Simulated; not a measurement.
Two states of RbMnBr3

```
Mn Br Rb
1.0
     5.49810    0.00000    0.00000
     0.00000    5.49810    0.00000
     0.00000    0.00000   10.99619
Mn Br Rb
2 6 2
Cartesian
  0.0000 0.0000 0.0000
  0.0000 0.0000 5.4981
  2.7490 0.0000 0.0000
  2.7490 0.0000 5.4981
  0.0000 2.7490 0.0000
  0.0000 2.7490 5.4981
  0.0000 0.0000 2.7490
  0.0000 0.0000 8.2471
  2.7490 2.7490 2.7490
  2.7490 2.7490 8.2471
```

Level: PBE; 420 eV; 5×5×3 Γ-centred mesh; fermi-dirac occupations (width 0.0583 eV); the program, fixed geometry.

State A: Mn1 up, Mn2 down (collinear spin). State B: Mn1 up, Mn2 up (collinear spin).

Compare the two self-consistent states.

State A is lower by 6.5 meV an atom at zero smearing.

| state | free energy (meV/atom) | largest moment in a small sphere (μB) | net moment (μB/cell) | gap on mesh (eV) | pressure (GPa) | largest force (eV/Å) |
| --- | --- | --- | --- | --- | --- | --- |
| A | 0.0 | 4.45 | 0.00 | 1.45 | -1.5 | 0.00 |
| B | 6.5 | 4.49 | 10.00 | 0.99 | -1.3 | 0.00 |

Origin: a known structure type with other elements, at an estimated volume, so it need not be a known compound. Caveats: the mesh misses a band edge that the path finds; an odd or shifted mesh can miss the band edges, so this level's true gap may be smaller.

Of two timed runs behind this (inputs of 10 atoms), the shorter needed 49 s of wall time and the longer 82 s, on 2 threads (processor not recorded). The program was a development build.
